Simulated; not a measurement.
## ThS in the zincblende structure

The computed numbers are results of PBE, scalar-relativistic (no spin polarisation) in a plane-wave PAW code at 420 eV, 4×4×4 k-mesh, Gaussian smearing of 0.05 eV. The datasets are the program's generated set soft_2.

```
CELL_PARAMETERS angstrom
0.00000 6.36572 6.36572
6.36572 0.00000 6.36572
6.36572 6.36572 0.00000
ATOMIC_POSITIONS crystal
Th 0.00000 0.00000 0.00000
S 0.12500 0.12500 0.12500
Th 0.00000 0.00000 0.50000
S 0.12500 0.12500 0.62500
Th 0.00000 0.50000 0.00000
S 0.12500 0.62500 0.12500
Th 0.00000 0.50000 0.50000
S 0.12500 0.62500 0.62500
Th 0.50000 0.00000 0.00000
S 0.62500 0.12500 0.12500
Th 0.50000 0.00000 0.50000
S 0.62500 0.12500 0.62500
Th 0.50000 0.50000 0.00000
S 0.62500 0.62500 0.12500
Th 0.50000 0.50000 0.50000
S 0.62500 0.62500 0.62500
```

The start was a prototype's sites filled with these elements. The Crystallography Open Database lists the compound in space group Fm-3m (rock salt), so this is a trial structure.

The cell above (space group F-43m at a tolerance of 0.05 Å) comes from a relaxation within its symmetry on a finer mesh. All atoms were then moved at random (spread 0.10 Å) and the cell was relaxed without symmetry at fixed volume.

Problem. What does it relax into?

Solution. It doesn't stay. The energy falls by 10.7 meV/atom and the symmetry goes from F-43m to P2_13 (No. 198, tolerance 0.05 Å). The gap goes from zero (metallic) to 0.02 eV (close to the smearing width). At this fixed volume the new structure stands at -2.3 GPa, so it isn't at equilibrium, and relaxing the volume would lower it further.

The relaxed cell:

```cif
data_structure
_symmetry_space_group_name_H-M 'P 1'
_symmetry_Int_Tables_number 1
_cell_length_a 9.0016
_cell_length_b 9.0011
_cell_length_c 9.0016
_cell_angle_alpha 60.009
_cell_angle_beta 60.017
_cell_angle_gamma 60.021
_cell_volume 515.91
loop_
_atom_site_label
_atom_site_type_symbol
_atom_site_fract_x
_atom_site_fract_y
_atom_site_fract_z
_atom_site_occupancy
Th1 Th 0.01480 0.95341 0.01550 1
S1 S 0.13957 0.15053 0.06856 1
Th2 Th 0.01534 0.02464 0.44356 1
S2 S 0.06793 0.14995 0.64053 1
Th3 Th 0.94269 0.52533 0.01540 1
S3 S 0.14012 0.57840 0.13982 1
Th4 Th 0.01478 0.52497 0.51489 1
S4 S 0.13988 0.64946 0.64036 1
Th5 Th 0.51476 0.02464 0.01507 1
S5 S 0.63965 0.14977 0.14014 1
Th6 Th 0.44286 0.02544 0.51526 1
S6 S 0.64038 0.07804 0.64004 1
Th7 Th 0.51516 0.52486 0.94337 1
S7 S 0.56773 0.64958 0.14084 1
Th8 Th 0.51500 0.45301 0.51574 1
S8 S 0.63971 0.65053 0.56837 1
```

Conventional cell at that tolerance: a = 6.37 Å, b = 6.37 Å, c = 6.37 Å, α = 90.00°, β = 90.00°, γ = 90.00°.

Scalar-relativistic only: spin–orbit splittings of the heavy atoms' levels are missing. The k-mesh is coarse, so small energy differences aren't converged.

Wall times with 16 atoms in the input, where recorded: PBE single point, 33 s; PBE fixed-volume relaxation, 45 min. They ran on 2 threads (processor not recorded). Launch command: `dft run input.yaml --threads 2 --pin off --max-ram 3072MiB --backend cpu --events-out ev --progress --plain --runs-dir out`. The times give a sense of scale, and aren't a controlled comparison. The program was a development build.
